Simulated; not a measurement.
Base run

Input (lattice in Å, positions in fractions of it)
```yaml
crystal:
  lattice:
    - [-0.090334, 0.003554, 6.052677]
    - [6.258447, -0.038845, -0.092269]
    - [-0.038932, 6.498372, 0.003639]
  atoms:
    - { symbol: H, position: [0.630641, 0.312325, 0.430338] }
    - { symbol: H, position: [0.635301, 0.306473, 0.022446] }
    - { symbol: H, position: [0.062472, 0.301502, 0.21555] }
    - { symbol: H, position: [0.888822, 0.311218, 0.906715] }
    - { symbol: H, position: [0.884023, 0.297296, 0.536474] }
    - { symbol: Pb, position: [0.335953, 0.803675, 0.72257] }
    - { symbol: C, position: [0.89845, 0.310212, 0.228918] }
    - { symbol: I, position: [0.349729, 0.80868, 0.220689] }
    - { symbol: I, position: [0.828402, 0.801975, 0.713399] }
    - { symbol: I, position: [0.288095, 0.299916, 0.717146] }
    - { symbol: "N", position: [0.791264, 0.306337, 0.046183] }
    - { symbol: "N", position: [0.80053, 0.308584, 0.400153] }
kpoints:
  mp_grid: { grid: [2, 2, 2] }
hamiltonian:
  xc: r2scan
  pseudopotentials:
    kind: all_electron
    nuclear_model: point
    lapw: { basis_error: "0.25 meV" }
scf:
  occupations: { method: fermi_dirac, width: 0.15 }
  convergence: { dr2_threshold: "1e-9 eV" }
  max_iter: 300
output:
  forces: true
  stress: true
```

These are results of an electronic-structure code, r²SCAN, all-electron LAPW, point nucleus, not measurements.

It gives a pressure of 3.25 GPa and an rms force of 3.014 eV/Å.

(1) What changes with a first-order correction from the scalar-relativistic equation to Dirac's equation for the inner shells I 4p, I 3d, Pb 4p, Pb 4d, Pb 4f and those below them?

## Answers

(1) The pressure rises by 0.01 GPa, the forces move by 0.3 meV/Å (rms).

The k-mesh is modest, so these values aren't fully converged in k. Spin–orbit coupling is left out, which matters for 6p elements such as Tl, Pb and Bi.
